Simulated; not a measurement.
## Structures of Cd3W: which is lowest?

Plane-wave DFT with scalar-relativistic PAW potentials, cutoff 420 eV, Γ-centred meshes chosen by cell and gap, Gaussian smearing with energies taken to zero width. Every cell was relaxed (cell and atoms) in a run of its own, within the symmetry of its start. Functional: PBE.

Relaxed structures (starts from databases or built by putting these elements on another compound's sites):
A. Fm-3m, 4 atoms in the computed cell, a = 6.805 Å; sites (symmetry × multiplicity) Cd -43m × 8 + m-3m × 4, W m-3m × 4; start: built
B. I4/mmm, 4 atoms in the computed cell, a = 4.127 Å, c = 9.165 Å; sites (symmetry × multiplicity) Cd -4m2 × 4 + 4/mmm × 2, W 4/mmm × 2; start: built
C. R-3c, 8 atoms in the computed cell, a = 7.291 Å, c = 10.508 Å; sites (symmetry × multiplicity) Cd .2 × 18, W -3. × 6; start: built
D. Pm-3n, 8 atoms in the computed cell, a = 5.453 Å; sites (symmetry × multiplicity) Cd -4m.2 × 6, W m-3. × 2; start: built
E. Pm-3m, 4 atoms in the computed cell, a = 4.239 Å; sites (symmetry × multiplicity) Cd 4/mm.m × 3, W m-3m × 1; start: built

Rank them by energy. Could pressure change the order?

```csv
structure,group,E − E(lowest) (meV/atom),V (Å³/atom),gap on mesh (eV)
E,Pm-3m,0.0,19.04,0.00
B,I4/mmm,164,19.52,0.00
A,Fm-3m,294,19.69,0.00
C,R-3c,331,20.16,0.00
D,Pm-3n,347,20.26,0.00
```

E is lowest, 164 meV/atom under B. The lowest is also the densest of these, so pressure wouldn't bring one of the others in at first order. Other structures may lie lower than all of these, and vibrations aren't counted.

Spin-orbit coupling is left out, which matters for the bands of heavy elements.

Timing: 5 timed runs behind this (PBE cell relaxation; inputs of 4 to 8 atoms) took 35 s to 4.6 min of wall time each (median 1.9 min), on one thread of Arm Neoverse V1. Launch command: `dft run input.yaml --threads 1 --pin off --max-ram 2560MiB --backend cpu --events-out ev --progress --plain --runs-dir out`. The hosts were shared, and the program was a development build.
